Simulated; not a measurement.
Computed with DFT PBE, scalar-relativistic, plane waves, PAW. All cells share a 420 eV cutoff and Γ-centred k meshes spaced about 0.3 Å⁻¹ or finer (0.25 for metals, 2π included). No spin polarisation in the final relaxations.

These are static total energies at zero pressure. All come from trial cells, and lower structures may exist.

Task: Order these relaxed structures of Al2As5 by energy, lowest first, with the energy over the lowest of them.
A.

```
Al As
1.0
     3.96459    0.00000    0.00000
    -1.98230    3.43344    0.00000
     0.00000    0.00000   23.71606
Al As
4 10
Cartesian
  0.0000 0.0000 10.0667
  1.9823 1.1445 6.7192
  0.0000 2.2890 3.3684
  0.0000 0.0000 0.0175
  0.0000 2.2890 10.9840
  0.0000 0.0000 7.5600
  1.9823 1.1445 4.2104
  0.0000 2.2890 0.8572
  0.0000 0.0000 21.2050
  0.0000 2.2890 19.9966
  0.0000 2.2890 16.4448
  1.9823 1.1445 17.7098
  1.9823 1.1445 13.1493
  0.0000 0.0000 14.4067
```

B.

```
Al As
1.0
     4.38822   -3.86106    0.00000
     4.38822    3.86106    0.00000
    -1.13525    0.00000    5.00895
Al As
2 5
Direct
  0.22252 0.22252 0.41185
  0.77748 0.77748 0.58815
  0.00000 0.00000 0.00000
  0.88271 0.35018 0.68361
  0.64982 0.11729 0.31639
  0.11729 0.64982 0.31639
  0.35018 0.88271 0.68361
```

C.

```
Al As
1.0
     1.90089    1.09748   11.03533
    -1.90089    1.09748   11.03533
     0.00000   -2.19496   11.03533
Al As
2 5
Direct
  0.07264 0.07264 0.07264
  0.92736 0.92736 0.92736
  0.21628 0.21628 0.21628
  0.78372 0.78372 0.78372
  0.35829 0.35829 0.35829
  0.64171 0.64171 0.64171
  0.50000 0.50000 0.50000
```

Result: A (0 meV/atom), B (185 meV/atom), C (204 meV/atom). Forms: A P3m1; B C2/m; C R-3m. Counting As atoms around Al (those within 1.25 times the shortest such distance or 1.15 times the sum of covalent radii): A has Al 4; B has Al 5; C has Al 6. A holds As–As nets (shortest 2.59 Å); B holds As–As pairs (shortest 2.46 Å) (bonds between like non-metal atoms; other contacts aren't counted).

Weakly bound directions are ill-defined at this level, which has no dispersion term (P3m1), and this can change margins and order among such cells. In C2/m, R-3m an odd number of electrons in the primitive cell allows no gap without spin; a larger cell or a magnetic state could open one. A magnetic state wasn't ruled out in cells without spin, among them C2/m, R-3m. With atoms moved at random, P3m1 came back. Without a clear test, and held by symmetry: C2/m and R-3m. Some structure types and database cells were kept out of the candidates from the start, so a known form may be missing.

Timing: 6 of the runs behind this (PBE cell relaxation; inputs of 7 to 14 atoms) took 2 to 17 min of wall time each (median 3.7 min), on one thread of Intel Xeon at 2.7 GHz. Launch command: `dft run input.yaml --threads 1 --pin off --max-ram 2560MiB --backend cpu --events-out ev --progress --plain --runs-dir out`. The hosts were shared, so the times are rough. The program was a development build.
